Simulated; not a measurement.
Level of theory: DFT PBE, scalar-relativistic, plane waves, PAW. All cells share a 420 eV cutoff and Γ-centred k meshes spaced at most about 0.3 Å⁻¹ (about 0.25 or finer for metals, 2π included). No spin polarisation.

Each guess is relaxed in cell and atoms at zero pressure, on a coarse mesh first where it starts far from rest and then on a converged one. The steps can't lower the symmetry of the start, but it can rise. Energies are static (0 K, no zero-point motion).

Two unrelaxed guesses for Mg3Te:

A.

```cif
data_structure
_symmetry_space_group_name_H-M 'Fm-3m'
_symmetry_Int_Tables_number 225
_cell_length_a 7.5719
_cell_length_b 7.5719
_cell_length_c 7.5719
_cell_angle_alpha 90.000
_cell_angle_beta 90.000
_cell_angle_gamma 90.000
_cell_volume 434.12
loop_
_atom_site_label
_atom_site_type_symbol
_atom_site_symmetry_multiplicity
_atom_site_Wyckoff_symbol
_atom_site_fract_x
_atom_site_fract_y
_atom_site_fract_z
_atom_site_occupancy
Mg1 Mg 8 c 0.25000 0.75000 0.75000 1
Mg2 Mg 4 b 0.50000 0.00000 0.00000 1
Te1 Te 4 a 0.00000 0.00000 0.00000 1
```

B.

```cif
data_structure
_symmetry_space_group_name_H-M 'Pm-3m'
_symmetry_Int_Tables_number 221
_cell_length_a 4.7442
_cell_length_b 4.7442
_cell_length_c 4.7442
_cell_angle_alpha 90.000
_cell_angle_beta 90.000
_cell_angle_gamma 90.000
_cell_volume 106.78
loop_
_atom_site_label
_atom_site_type_symbol
_atom_site_symmetry_multiplicity
_atom_site_Wyckoff_symbol
_atom_site_fract_x
_atom_site_fract_y
_atom_site_fract_z
_atom_site_occupancy
Mg1 Mg 3 c 0.00000 0.50000 0.50000 1
Te1 Te 1 a 0.00000 0.00000 0.00000 1
```

Problem. Which guess leads to the lower structure, and by how much?

Solution. B ends lower, by 127 meV/atom. A: Fm-3m at 27.1 Å³/atom → Fm-3m (BiF3 (D0_3) type) at 25.4 Å³/atom; B: Pm-3m at 26.7 Å³/atom → Pm-3m (Cu3Au (L1_2) type) at 24.6 Å³/atom. Counting Mg atoms around Te (those within 1.25 times the shortest such distance or 1.15 times the sum of covalent radii, 1.27 where that leaves under three; a plus sign parts nearer from farther groups), the end of A has Te 8+6 and the end of B has Te 12. End of A. Conventional cell: a = 7.410 Å. Mg on a site of symmetry -43m has 4 Mg at 3.21 Å, 4 Te at 3.21 Å and 6 Mg at 3.70 Å; around Mg on a site of symmetry m-3m lie 8 Mg at 3.21 Å and 6 Te at 3.70 Å; Te has 8 Mg at 3.21 Å and 6 Mg at 3.70 Å. End of B. Conventional cell: a = 4.618 Å. Around Mg lie 4 Te at 3.27 Å and 8 Mg at 3.27 Å; around Te lie 12 Mg at 3.27 Å.

Ends held by symmetry can be saddle points. Neither end is the lowest form computed: that has Mg and Te ordered on fcc sites, space group P4/mmm (No. 123) and lies 1 meV/atom below the better end. Spin–orbit coupling, which can matter for Te, is left out. Some types were kept out of the candidates beforehand, so the set may lack a known form.
